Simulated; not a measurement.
# S (hcp type): a single-point run

The task is a single-point run on S (hcp type). The structure is shown as the input types it.

Program: an electronic-structure code. Level of theory: DFT, PBE, all-electron LAPW, scalar-relativistic. These are calculated values, not measurements.

## (1) The system as given

It takes space group C2/m (No. 12, monoclinic). Conventional cell: a = 5.012 Å, b = 2.894 Å, c = 4.688 Å, α = 90.00°, β = 90.00°, γ = 90.00°. S (site symmetry m) has 1 S at 2.19 Å in its first shell of neighbours.

As a file:

```xyz
2
Lattice="2.8939 0.0000 0.0000 -1.4469 2.5062 0.0000 0.0000 0.0000 4.6881" Properties=species:S:1:pos:R:3 pbc="T T T"
S    -0.1736    1.5705    0.8907
S     1.6206    0.9356    3.7973
```

## (2) Input and run

File input.yaml:

```yaml
crystal:
  lattice:
    - [2.8938615997, 0.0, 0.0]
    - [-1.4469307998, 2.5061576603, 0.0]
    - [0.0, 0.0, 4.6880557914]
  atoms:
    - { symbol: S, position: [0.2533333333, 0.6266666667, 0.19] }
    - { symbol: S, position: [0.7466666667, 0.3733333333, 0.81] }
kpoints:
  mp_grid: { grid: [12, 12, 7] }
scf:
  occupations: { method: fermi_dirac, width: 5.0 }
  max_iter: 80
hamiltonian:
  xc: pbe
  pseudopotentials: { kind: all_electron, lapw: { basis_error: 0.001 } }
output:
  forces: true
  stress: true
  eigenvalues: true
  populations: true
```

Command:

```
$ dft run input.yaml --threads 1 --pin off --max-ram 2048MiB --backend cpu --events-out ev --progress --plain --runs-dir out
```

Q: Will this input give a usable result? If not, why, and what should change?

This run ends as converged. It gives a pressure of 83 GPa and a largest force of 5.3 eV/Å, which is large; a structure far from rest gives such values too, whatever the setting.

In the input, scf.occupations.width is 5.0. The width is far wider than usual, so occupations near the Fermi level are blurred and the entropy term grows. A Fermi-Dirac width of 5 eV is an electron temperature of 58000 K.

The test: set scf.occupations.width to 0.05.

Time and hardware: of two timed runs behind this (inputs of 2 atoms), the shorter took 19 s of wall time and the longer 90 s, on one thread of Intel Xeon Platinum 8488C (Sapphire Rapids). The hosts were shared with other jobs. The program was a development build.
